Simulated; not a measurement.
All numbers below come from an electronic-structure code, DFT PBE, scalar-relativistic, plane waves, PAW. Settings: cutoff 420 eV, Γ-centred meshes spaced at most about 0.3 Å⁻¹, and about 0.25 Å⁻¹ or finer for metals (2π included), Gaussian smearing. No spin polarisation.

Temperature and zero-point effects are left out.

Two relaxed structures of CuSn3:

A. Space group P4/mmm (No. 123), tetragonal, a = 4.459 Å, c = 4.812 Å. Cu is surrounded by 12 Sn at 3.15–3.28 Å; Sn on a site of symmetry mmm has 8 Sn at 3.15–3.28 Å and 4 Cu at 3.28 Å; around Sn on a site of symmetry 4/mmm lie 4 Cu at 3.15 Å and 8 Sn at 3.28 Å.

B. Space group P4/mmm (No. 123), tetragonal, a = 3.307 Å, c = 8.567 Å. Cu has 8 Sn at 2.91 Å and 4 Cu at 3.31 Å; Sn on a site of symmetry 4mm is surrounded by 4 Cu at 2.91 Å and 9 Sn at 3.31–3.47 Å; Sn on a site of symmetry 4/mmm has 12 Sn at 3.31–3.47 Å.

Question: Which is lower in energy, and by how much?

Answer: B is lower, by 122 meV/atom. A has Cu and Sn ordered on fcc sites, space group P4/mmm (No. 123), 23.9 Å³/atom and no gap on its mesh; B has space group P4/mmm (No. 123), 23.4 Å³/atom and no gap. Counting all near atoms (those within 1.25 times the shortest distance at each site; a plus sign parts nearer from farther groups; a slash parts the counts of unlike sites), A has Cu 12, Sn 12 and B has Cu 8+4, Sn 12/4+9. Even the lower one lies +0.11 eV/atom against the reference forms of the elements (uncorrected), so neither is stable at this level. Both come from invented guesses.

Cells relaxed within their symmetry can be saddle points.

The preference for B probably comes from the size mismatch between Cu and Sn. On the fcc sites of A, the large Sn atoms set the spacing and leave Cu in an oversized cage, with Cu–Sn contacts of 3.15–3.28 Å, too long for strong bonding. The layered arrangement of B lets Sn close in on Cu to 2.91 Å while the Sn–Sn distances stay at 3.31–3.47 Å. Cu gives up four Sn neighbours for eight much shorter contacts; its Cu neighbours at 3.31 Å are too distant to contribute much. Since the volumes differ little, the gain seems to lie in how the distances are distributed rather than in denser packing overall.

Both structures impose crowded, metallic surroundings on Sn, which as an element favours fewer, more directional p bonds. This may help explain why even B lies above the elements, in keeping with the known Cu–Sn system, whose established compounds are richer in Cu. The comparison doesn't exclude a lower-energy CuSn3 arrangement with more open Sn coordination.
